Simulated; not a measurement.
**Structures of Mn₃C: which is lowest?**

Plane-wave DFT with scalar-relativistic PAW potentials, cutoff 420 eV, Γ-centred meshes chosen by cell and gap, Gaussian smearing with energies taken to zero width. Every cell was relaxed (cell and atoms) in a run of its own, within the symmetry of its start. Functional: PBE.

Relaxed structures (starts from databases or built by putting these elements on another compound's sites):
A. Fm-3m, 4 atoms in the computed cell, a = 5.332 Å; sites (symmetry × multiplicity) Mn -43m × 8 + m-3m × 4, C m-3m × 4; start: built
B. Pm-3m, 4 atoms in the computed cell, a = 3.387 Å; sites (symmetry × multiplicity) Mn 4/mm.m × 3, C m-3m × 1; start: built

Problem. Rank them by energy. Could pressure change the order?

Solution.
| structure | group | E − E(lowest) (meV/atom) | V (Å³/atom) | gap on mesh (eV) |
| --- | --- | --- | --- | --- |
| A | Fm-3m | 0.0 | 9.48 | 0.00 |
| B | Pm-3m | 35 | 9.71 | 0.00 |

A is lowest, 35 meV/atom under B. The lowest is also the densest of these, so pressure wouldn't bring one of the others in at first order. Other structures may lie lower than all of these, and vibrations aren't counted.

Magnetic cells started from one order each; another order can shift an energy by tens of meV per atom.

Time and hardware: of two timed runs behind this (PBE cell relaxation; inputs of 4 atoms), the shorter needed 45 s of wall time and the longer 1.9 min, on one thread of Arm Neoverse V1 or Arm Neoverse V2. Launch command: `dft run input.yaml --threads 1 --pin off --max-ram 2560MiB --backend cpu --events-out ev --progress --plain --runs-dir out`. The hosts were shared, and the program was a development build.
